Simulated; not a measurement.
A generator proposed this cell of Si₃Ag.

```
Si Ag
1.0
     4.44170    0.00000    0.00000
     0.00000    4.44170    0.00000
     0.00000    0.00000    3.47511
Si Ag
3 1
Direct
  0.00000 0.00000 0.50000
  0.00000 0.50000 0.00000
  0.50000 0.00000 0.00000
  0.50000 0.50000 0.50000
```

Computed with DFT PBE, scalar-relativistic, plane waves, PAW. Plane waves to 420 eV, a k mesh through Γ of 4×4×6 on the computed 4-atom cell and Gaussian smearing (0.10 eV); no spin polarisation.

The zero of energy is the elements' standard structures at the same level; no fitted shifts are applied.

**Question.** What does a single point on this coarse mesh give?

**Answer.** The pressure is -2.9 GPa (the mean over three directions, positive in compression), the largest force is 0.00 eV/Å (symmetry fixes the atoms), and the energy is +0.59 eV/atom against the elements. The shortest distance is 2.82 Å.

**Question.** How much does it gain on relaxing, and where does it end?

**Answer.** Relaxing gains under 0.1 eV/atom (the start's value is from the coarse mesh, so the gain is rough) in 6 ionic steps and ends at +0.55 eV/atom on the finer mesh. The symmetry stays P4/mmm (No. 123). The volume per atom shrinks by 5.0 %, from 17.1 to 16.3 Å³. The shortest distance goes from 2.82 Å (Si–Ag and Si–Si) to 2.79 Å (Si–Ag and Si–Si). The ratio c/a of the conventional cell changes by a factor of 1.11. Conventional cell: a = 4.220 Å, c = 3.657 Å. Si on a site of symmetry 4/mmm has 8 Si at 2.79 Å and 4 Ag at 2.98 Å; Si on a site of symmetry mmm is surrounded by 4 Ag at 2.79 Å, 4 Si at 2.79 Å and 4 Si at 2.98 Å; around Ag lie 8 Si at 2.79 Å and 4 Si at 2.98 Å.

The last run used a 10×10×14 mesh (in the run's order of axes) for its 4-atom cell and Gaussian smearing of 0.10 eV. The cell is a metal run without spin; a magnetic state may lie lower. The relaxation can't lower the symmetry of the start. A structure relaxed within its symmetry needn't be a true minimum. Another cell of Si3Ag relaxed alike, in Im-3m, lies 138 meV/atom lower, so this cell isn't the stable form at this level.

Wall times with 4 atoms in the input, where recorded: PBE single point, 1.5 s; PBE cell relaxation (2 runs), 15 to 68 s each. They ran on one thread of Arm Neoverse V2. Launch command: `dft run input.yaml --threads 1 --pin off --max-ram 2560MiB --backend cpu --events-out ev --progress --plain --runs-dir out`. This isn't a like-for-like benchmark. The hosts were shared with other jobs. The program was a development build.
